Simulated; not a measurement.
# Sb started on a H site next to Sb started on a H site in rocksalt NaH, 64 atoms, charge 0

The calculation used an electronic-structure code, DFT, PBEsol, PAW, plane waves.

Command:

```sh
dft run in.yaml --threads 8 --pin off --max-ram 118750MiB --runs-dir r --events-out ev --progress --plain --backend cuda --devices 0, --max-vram 170GiB
```

The input less its lattice and atoms (starting moments on atoms near the defect: 2 μB in all):

```yaml
crystal:
  symmetry: { detect: false }
kpoints:
  mp_grid: { grid: [1, 1, 1], shift: [0.25, 0.25, 0.25] }
hamiltonian:
  xc: pbesol
magnetization:
  spin_polarized: true
scf:
  occupations: { method: fermi_dirac, width: 0.01 }
relax:
  f_tol: 0.03
  max_steps: 80
  escape_saddle: false
  adjacent_minimum: "off"
output:
  forces: true
  eigenvalues: true
  populations: true
```

Start:

```xyz
64
Lattice="9.5855 0.0000 0.0000 0.0000 9.5855 0.0000 0.0000 0.0000 9.5855" Properties=species:S:1:pos:R:3 pbc="T T T"
H     2.4248    9.5759    9.5849
H     2.4183    9.5629    4.7697
H     2.4249    4.7872    0.0044
H     7.1996    9.5829    9.5627
H     7.2233    0.0106    4.7755
H     7.1605    4.7737    0.0193
H     7.2014    4.8033    4.7887
H     9.5631    2.3778    0.0263
H     0.0372    7.1879    9.5725
H     0.0378    7.2185    4.7637
H     4.7769    2.3864    9.5809
H     4.7853    2.3950    4.7937
H     4.7802    7.1696    0.0238
H     4.7923    7.1315    4.7715
H     9.5754    9.5820    2.3995
H     0.0082    9.5685    7.1863
H     0.0049    4.8116    2.3849
H     0.0343    4.7606    7.1661
H     4.7897    0.0207    2.4010
H     4.7650    0.0015    7.2018
H     4.7959    4.7681    2.3957
H     4.8033    4.7929    7.1969
H     2.3935    2.4186    2.4061
H     2.3955    2.3857    7.1748
H     2.3932    7.2310    2.3866
H     2.4108    7.1960    7.2170
H     7.2118    2.4222    2.4099
H     7.1910    2.3943    7.1945
H     7.1969    7.1584    2.3827
H     7.1859    7.1745    7.1894
Sb    2.4151    4.8375    4.7870
Sb    0.0093    2.3929    4.8199
Na    0.0107    0.0030    0.0361
Na    0.0209    9.5803    4.7828
Na    9.5562    4.7846    9.5372
Na    0.0282    4.7505    4.7961
Na    4.7857    9.5723    0.0011
Na    4.7793    9.5486    4.8102
Na    4.8072    4.7986    0.0059
Na    4.8238    4.7894    4.7898
Na    2.3973    2.3761    0.0225
Na    2.4019    2.4214    4.7450
Na    2.4056    7.1871    9.5721
Na    2.4070    7.2156    4.7715
Na    7.1965    2.3885    9.5630
Na    7.1454    2.4050    4.7885
Na    7.1945    7.2032    9.5797
Na    7.2033    7.2025    4.7532
Na    2.3990    9.5446    2.4082
Na    2.3823    0.0425    7.1821
Na    2.4067    4.8073    2.3738
Na    2.3658    4.7947    7.1502
Na    7.1991    0.0025    2.3635
Na    7.1884    0.0116    7.1995
Na    7.1596    4.7885    2.4019
Na    7.1902    4.8189    7.2075
Na    0.0464    2.3795    2.4303
Na    9.5822    2.3685    7.1868
Na    0.0013    7.1917    2.4325
Na    0.0337    7.1743    7.2190
Na    4.8038    2.3714    2.4263
Na    4.7999    2.4607    7.1851
Na    4.8167    7.1808    2.4094
Na    4.8033    7.1707    7.1957
```

Steps:

```csv
step,energy less the first (eV),largest force component (eV/Å)
start,0.000,3.842
1,-4.161,2.471
2,-6.451,1.599
3,-8.054,1.009
4,-8.782,1.333
5,-9.134,0.299
6,-9.185,0.075
7,-9.218,0.058
8,-9.228,0.117
9,-9.237,0.007
10,-9.237,0.007
11,-9.237,0.016
```

A structure on the way, about -6.45 eV from the start:

```
H Sb Na
1.0
     9.58553    0.00000    0.00000
     0.00000    9.58553    0.00000
     0.00000    0.00000    9.58553
H Sb Na
30 2 32
Direct
  0.25227 0.99908 0.00013
  0.25382 0.99675 0.49784
  0.25257 0.49966 0.99979
  0.75103 0.99971 0.99816
  0.75350 0.00150 0.49843
  0.74749 0.49853 0.00127
  0.74944 0.50275 0.49973
  0.99791 0.24792 0.00212
  0.00301 0.75001 0.99887
  0.00174 0.75372 0.49770
  0.49914 0.24896 0.99976
  0.50121 0.24826 0.50019
  0.49923 0.74826 0.00215
  0.49940 0.74434 0.49814
  0.99907 0.99845 0.24957
  0.00055 0.99727 0.75040
  0.99834 0.50336 0.24514
  0.00069 0.49934 0.75219
  0.50061 0.00108 0.25108
  0.49831 0.99948 0.75039
  0.50177 0.49788 0.24950
  0.50236 0.50030 0.75128
  0.25188 0.24953 0.24690
  0.25166 0.24720 0.75260
  0.25014 0.75497 0.24847
  0.25151 0.75183 0.75278
  0.75095 0.25181 0.25069
  0.74878 0.24983 0.75107
  0.75025 0.74810 0.24914
  0.74948 0.74920 0.74951
  0.24354 0.49499 0.49856
  0.00906 0.25803 0.50284
  0.00151 0.99885 0.00296
  0.00195 0.98082 0.49897
  0.99663 0.50021 0.99675
  0.97470 0.52485 0.49988
  0.49894 0.99923 0.99986
  0.49987 0.99627 0.50178
  0.50200 0.49986 0.00063
  0.52125 0.49947 0.49982
  0.25157 0.24736 0.00182
  0.27779 0.22559 0.49463
  0.25071 0.75082 0.99897
  0.25095 0.77105 0.49828
  0.74931 0.24963 0.99852
  0.72917 0.25070 0.49955
  0.75088 0.75078 0.99962
  0.75098 0.75180 0.49684
  0.25016 0.99760 0.24994
  0.24873 0.00445 0.75008
  0.24990 0.50049 0.22513
  0.24656 0.49863 0.77087
  0.75120 0.00080 0.24725
  0.75023 0.00114 0.75066
  0.74900 0.49903 0.24944
  0.75112 0.50177 0.75194
  0.00497 0.24978 0.22987
  0.00049 0.24804 0.77402
  0.00079 0.74882 0.25182
  0.00344 0.74820 0.75280
  0.50010 0.24828 0.25126
  0.49925 0.25556 0.75061
  0.50157 0.74878 0.25072
  0.50030 0.74802 0.75069
```

End:

```xyz
64
Lattice="9.5855 0.0000 0.0000 0.0000 9.5855 0.0000 0.0000 0.0000 9.5855" Properties=species:S:1:pos:R:3 pbc="T T T"
H     2.4111    9.5200    9.5835
H     2.4970    9.4215    4.7875
H     2.4464    4.8535    0.0919
H     7.1790    9.5819    0.0169
H     7.2235    0.0168    4.7966
H     7.1279    4.8148    0.0028
H     7.0686    4.8850    4.7851
H     9.5292    2.3490    0.0706
H     9.5695    7.2538    9.5825
H     9.4985    7.3097    4.7888
H     4.8650    2.3838    9.5779
H     4.9578    2.2983    4.7945
H     4.8023    7.2010    0.0180
H     4.7806    7.1563    4.7968
H     0.0011    9.5608    2.3441
H     9.5796    9.5335    7.2365
H     9.4177    4.9654    2.1984
H     9.5010    4.8869    7.5312
H     4.7979    9.5850    2.4639
H     4.8247    9.5599    7.1671
H     4.8217    4.7910    2.3519
H     4.8488    4.8126    7.2436
H     2.5783    2.2221    2.1794
H     2.4802    2.3183    7.5604
H     2.3889    7.2028    2.3546
H     2.4059    7.2269    7.2429
H     7.1776    2.3987    2.3465
H     7.1543    2.3955    7.2350
H     7.1762    7.2035    2.4467
H     7.1626    7.2175    7.1682
Sb    2.1571    4.4649    4.9234
Sb    0.3223    2.6303    4.8851
Na    9.5729    9.5287    9.5543
Na    9.5571    9.3765    4.7977
Na    9.4600    4.9215    0.0647
Na    9.0448    5.3372    4.3890
Na    4.8075    9.5728    9.5486
Na    4.9427    9.4373    4.8546
Na    4.8538    4.8076    9.5659
Na    4.9987    4.8234    4.7958
Na    2.5225    2.2763    0.0689
Na    3.0181    1.7799    4.3024
Na    2.4109    7.2548    9.5659
Na    2.4286    7.3452    4.8048
Na    7.1309    2.3881    9.5525
Na    7.0304    2.3697    4.8051
Na    7.1695    7.2148    9.5549
Na    7.0717    7.3108    4.8398
Na    2.3727    9.4848    2.2683
Na    2.3661    0.0667    7.1932
Na    2.3987    4.8043    2.1175
Na    2.3501    4.7773    7.6637
Na    7.2051    0.0139    2.3853
Na    7.2307    0.0391    7.2151
Na    7.1102    4.7874    2.2800
Na    7.2429    4.7724    7.2096
Na    9.5600    2.3825    2.0932
Na    0.0440    2.4710    7.6404
Na    0.0044    7.2750    2.2761
Na    0.0241    7.1401    7.2085
Na    4.9012    2.4224    2.2644
Na    4.7266    2.4355    7.1940
Na    4.7770    7.1759    2.3861
Na    4.7594    7.1581    7.2173
```

Self-consistency was reached.

Time: 10 s of wall time on one NVIDIA GB200 with 8 processor threads, on a host shared with other runs; peak host memory 1.8 GiB.

(1) How much energy did the relaxation gain, and which atom moved most?

The moment started at 2 μB and ended at 2.0 μB; no other spin state is shown. The one k point has no symmetry partners, which can distort the end along one axis.

Results:

(1) 9.24 eV in 11 steps, from a start with small random displacements; atom 42 (Na) moved 0.99 Å, the median atom 0.08 Å (drift of the whole cell removed).
